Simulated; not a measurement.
A generator proposed this cell of SnGe₅O₆.

Space group P4mm (No. 99). a = 3.603 Å, b = 3.603 Å, c = 13.776 Å, α = 90.00°, β = 90.00°, γ = 90.00°
```json
{"atom": "Sn", "site": "1b", "symmetry": "4mm", "x": "0.5000", "y": "0.5000", "z": "0.7456"}
{"atom": "Ge", "site": "1b", "symmetry": "4mm", "x": "0.5000", "y": "0.5000", "z": "0.0790"}
{"atom": "Ge", "site": "1b", "symmetry": "4mm", "x": "0.5000", "y": "0.5000", "z": "0.4123"}
{"atom": "Ge", "site": "1a", "symmetry": "4mm", "x": "0.0000", "y": "0.0000", "z": "0.2544"}
{"atom": "Ge", "site": "1a", "symmetry": "4mm", "x": "0.0000", "y": "0.0000", "z": "0.5877"}
{"atom": "Ge", "site": "1a", "symmetry": "4mm", "x": "0.0000", "y": "0.0000", "z": "0.9210"}
{"atom": "O", "site": "2c", "symmetry": "2mm.", "x": "0.0000", "y": "0.5000", "z": "0.0000"}
{"atom": "O", "site": "2c", "symmetry": "2mm.", "x": "0.0000", "y": "0.5000", "z": "0.3333"}
{"atom": "O", "site": "2c", "symmetry": "2mm.", "x": "0.0000", "y": "0.5000", "z": "0.6667"}
```

Method: DFT PBE, scalar-relativistic, plane waves, PAW. Plane waves to 420 eV, a k mesh through Γ of 6×6×2 on the computed 12-atom cell and Gaussian smearing (0.10 eV); no spin polarisation.

The zero of energy is the elements' standard structures at the same level (O₂ as a molecule); no fitted shifts are applied. The references include grey tin.

Problem. How far from equilibrium is it?

Solution. The pressure is 3.2 GPa (the mean over three directions, positive in compression), the largest force is 2.84 eV/Å, and the energy is −1.04 eV/atom against the elements. The shortest distance is 2.10 Å.

Problem. Is it a good guess?

Solution. A good one: relaxing gains about 0.03 eV/atom in 12 ionic steps and ends at −1.077 eV/atom on the finer mesh. The symmetry stays P4mm (No. 99). The volume per atom grows by 5.2 %, from 14.9 to 15.7 Å³. The shortest distance goes from 2.10 Å (Ge–O and Sn–O) to 2.10 Å (Ge–O). Conventional cell: a = 3.670 Å, c = 13.980 Å. Around Sn lie 4 O at 2.21 Å; Ge on its first site is surrounded by 4 O at 2.10 Å; O on its first site has 4 Ge at 2.10 Å and 4 O at 2.59 Å; 6 more sites not described.

The last run used an 8×8×2 mesh (in the run's order of axes) for its 12-atom cell and Gaussian smearing of 0.02 eV. Weakly bound directions are ill-defined at this level, which has no dispersion term. The relaxation can't lower the symmetry of the start, and the grade says only how near the guess is to its own end. Symmetry constrained the relaxation, so the result can be a saddle point.

Wall time of the runs with 12 atoms in the input, where recorded: PBE single point, 42 s; PBE cell relaxation (2 runs), 6.2 to 6.8 min each. They ran on one thread of Intel Xeon at 2.5 GHz (Skylake/Cascade Lake). Launch command: `dft run input.yaml --threads 1 --pin off --max-ram 2560MiB --backend cpu --events-out ev --progress --plain --runs-dir out`. The times give a sense of scale, and aren't a controlled comparison. The hosts were shared, so the times are rough. The program was a development build.
